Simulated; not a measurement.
Crystal: TiAs.

```
Ti As
1.0
     0.00000    2.88157    2.88157
     2.88157    0.00000    2.88157
     2.88157    2.88157    0.00000
Ti As
1 1
Direct
  0.00000 0.00000 0.00000
  0.75000 0.75000 0.75000
```

The cell was built by a generator and needn't be a form met in nature.

- Program: an electronic-structure code
- Task: relaxation of cell and atoms
- Functional: HSEsol
- Potentials or basis: built-in PAW
- Cutoff: 420 eV (not typed: the program's choice for these potentials)
- k mesh: 4 × 4 × 4
- Occupations: fermi-dirac, width 0.05 eV
- Spin: no spin polarisation

At the start: volume 23.93 Å³/atom.

How do energy, volume and symmetry change on relaxing?

It ends after 4 steps and the volume is 22.86 Å³/atom (-4.5 %); space group F-43m (No. 216, to 0.05 Å).

Step by step:
```
step  energy change (eV)  largest force (eV/Å)  volume (Å³)
   1              0.0000                0.0000        47.85
   2             -0.0256                0.0000        45.39
   3             -0.0261                0.0000        45.72
   4             -0.0258                0.0000        45.72
```

Final structure:
```
Ti As
1.0
     0.00000    2.83812    2.83812
     2.83812    0.00000    2.83812
     2.83812    2.83812    0.00000
Ti As
1 1
Direct
  0.00000 0.00000 0.00000
  0.75000 0.75000 0.75000
```

Caveat: the k mesh is coarse (spacing up to 0.47 Å⁻¹), so the values aren't converged, least of all with exact exchange; the plane-wave basis is chosen anew once the cell has moved, so the energies of steps on either side of that aren't comparable; the PAW data sets come from PBE, with cores solved anew for the run's functional, which leaves a small shift of forces and pressure.

Cost: a run of the HSEsol cell relaxation behind this (2 atoms in its input) needed 37 s (wall time) on 2 threads of Arm Neoverse V1, with a peak memory of 0.76 GiB. The command was `dft run input.yaml --threads 2 --pin off --max-ram 5632MiB --backend cpu --events-out ev --progress --plain --runs-dir out`. The host was shared, and the program was a development build.
